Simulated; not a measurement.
Theory: DFT PBE, scalar-relativistic, plane waves, PAW. Several structures of Si2BiTe5 from a search were relaxed, and the powder pattern of one of them was computed from 10° to 70° in 2θ (λ = 1.5406 Å).

Cu Kα1 powder pattern (kinematic, no thermal factors).
```csv
2θ (°),relative intensity
10.86,32
19.79,8
21.81,5
23.41,2
25.86,30
27.47,4
32.20,100
32.97,8
33.34,57
35.16,8
37.08,2
39.07,3
40.19,4
40.83,6
43.72,2
44.47,8
47.59,12
47.74,2
47.86,21
49.23,3
50.71,2
50.85,4
53.18,2
55.20,8
56.69,16
58.87,36
59.24,1
59.35,6
59.47,2
61.94,5
64.69,3
67.38,9
69.70,2
```

Question: Which structure gives it?
A. Space group P3m1 (No. 156), trigonal, a = 3.998 Å, c = 17.200 Å. Around Si on its first site lie 6 Te at 2.78–2.80 Å; around Bi lie 3 Te at 3.02 Å and 3 Te at 3.34 Å; around Te on its first site lie 3 Si at 2.80 Å; 5 more sites not described.
B. Space group I4/m (No. 87), tetragonal, a = 9.261 Å, c = 6.357 Å. Around Si lie 4 Te at 2.61 Å and 2 Si at 3.18 Å; around Bi lie 6 Te at 3.18–3.24 Å; around Te on a site of symmetry m lie 2 Si at 2.61 Å, 1 Bi at 3.24 Å and 1 Te at 3.75 Å; 1 more site not described.
C. Space group P4mm (No. 99), tetragonal, a = 5.371 Å, c = 8.143 Å. Si on its first site has 1 Si at 2.41 Å and 5 Te at 2.78–2.90 Å; Bi is surrounded by 4 Te at 3.27 Å, 4 Te at 3.60 Å and 4 Te at 3.81 Å; Te on a site of symmetry 2mm has 2 Si at 2.78 Å and 2 Bi at 3.27 Å; 3 more sites not described.
D. Space group P-3m1 (No. 164), trigonal, a = 4.026 Å, c = 17.298 Å. Si has 6 Te at 2.75–2.90 Å; around Bi lie 6 Te at 3.10 Å; Te on a site of symmetry -3m has 6 Si at 2.90 Å; 2 more sites not described.

Answer: C. Its strongest line, at 2θ = 32.20°, has d = λ/(2 sin θ) = 2.777 Å and is the (1 1 2) reflection of the conventional P4mm cell with a = 5.371 Å, c = 8.143 Å. The others have their strongest lines at 25.7° (I4/m); 27.6° (P-3m1); 30.1° (P3m1). In energy it lies 179 meV/atom above the lowest of those shown.

These are computed cells and needn't be stable.

Time and hardware: 4 of the runs behind this (PBE cell relaxation; inputs of 8 atoms) took 4.6 to 10 min of wall time each, on one thread of Intel Xeon at 2.5 GHz (Skylake/Cascade Lake). Launch command: `dft run input.yaml --threads 1 --pin off --max-ram 2560MiB --backend cpu --events-out ev --progress --plain --runs-dir out`. The hosts were shared, so the times are rough. The program was a development build.
